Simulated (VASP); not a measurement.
## CuCl in VASP 6.6.1, single-point calculation

INCAR

```
LREAL = .FALSE.
SIGMA = 0.02
LCHARG = .FALSE.
EDIFF = 1E-7
NSW = 0
PREC = Accurate
ISMEAR = -1
ENCUT = 520
IBRION = -1
LDAUL = 2 2 2
GGA = PE
LDAUU = 4 4 4
LDAU = .TRUE.
LASPH = .TRUE.
NELM = 83
ISIF = 2
NBANDS = 16
LDAUTYPE = 2
LWAVE = .FALSE.
```

KPOINTS

```
KPOINTS created by Atomic Simulation Environment
0
Gamma
8 8 8
0 0 0
```

POSCAR

```
Cu Cl
 1.0000000000000000
     0.0133937809000000    2.6787561796000001    2.6787561796000001
     2.6787561796000001    0.0133937809000000    2.6787561796000001
     2.6921499605000001    2.6921499605000001    0.0000000000000000
 Cu  Cl
   1   1
Cartesian
 -0.0000000000000000 -0.0000000000000000  0.0086490049873686
  1.3460749802500003  1.3460749802500003  1.3307290848126314
```

The recommended PBE PAW datasets give the neutral cell 18 valence electrons.

Command

```
mpirun -np 1 vasp_std
```

OSZICAR

```
N       E                     dE             d eps       ncg     rms          rms(c)
DAV:   1     0.117443303481E+03    0.11744E+03   -0.85773E+03  3072   0.140E+03
DAV:   2     0.435160598218E+01   -0.11309E+03   -0.10348E+03  3352   0.271E+02
DAV:   3    -0.517889749391E+01   -0.95305E+01   -0.94242E+01  3872   0.818E+01
DAV:   4    -0.539460845253E+01   -0.21571E+00   -0.21551E+00  3784   0.121E+01
DAV:   5    -0.540208718149E+01   -0.74787E-02   -0.74784E-02  4200   0.245E+00    0.431E+00
DAV:   6    -0.533158567049E+01    0.70502E-01   -0.16929E-01  4272   0.133E+01    0.266E+00
DAV:   7    -0.532620956887E+01    0.53761E-02   -0.12202E-01  3952   0.721E+00    0.162E+00
DAV:   8    -0.532465876965E+01    0.15508E-02   -0.99663E-03  4352   0.321E+00    0.511E-01
DAV:   9    -0.532519347974E+01   -0.53471E-03   -0.19447E-03  3776   0.389E-01    0.873E-02
DAV:  10    -0.532529842901E+01   -0.10495E-03   -0.21479E-04  4824   0.250E-01    0.294E-02
DAV:  11    -0.532534007829E+01   -0.41649E-04   -0.64938E-05  3400   0.577E-02    0.289E-02
DAV:  12    -0.532533876255E+01    0.13157E-05   -0.39791E-06  4896   0.489E-02    0.110E-02
DAV:  13    -0.532533927671E+01   -0.51416E-06   -0.26975E-06  4312   0.188E-02    0.193E-03
DAV:  14    -0.532533928889E+01   -0.12180E-07   -0.56450E-08  3320   0.197E-03
   1 F= -.53253393E+01 E0= -.53253393E+01  d E =-.104101E-10
```

It converged. Results: gap between bands v and c on the k mesh 1.46 eV; least direct gap on the k mesh 1.46 eV; pressure 2.5 GPa. Band v is the last that the valence electrons fill when counted band by band, and c is the next.

What is wrong with this input?

Wrong count of Hubbard values. On sound settings PBE gives a gap of 0.59 eV on its mesh and a pressure of 2.1 GPa for the intended cell. This run's energy (σ→0) differs from it by 503 meV an atom.

The VASP run behind this (2 atoms in its input) needed 35 s of wall time on one MPI rank of Intel Xeon Platinum 8488C. The host was shared, so the time is rough.
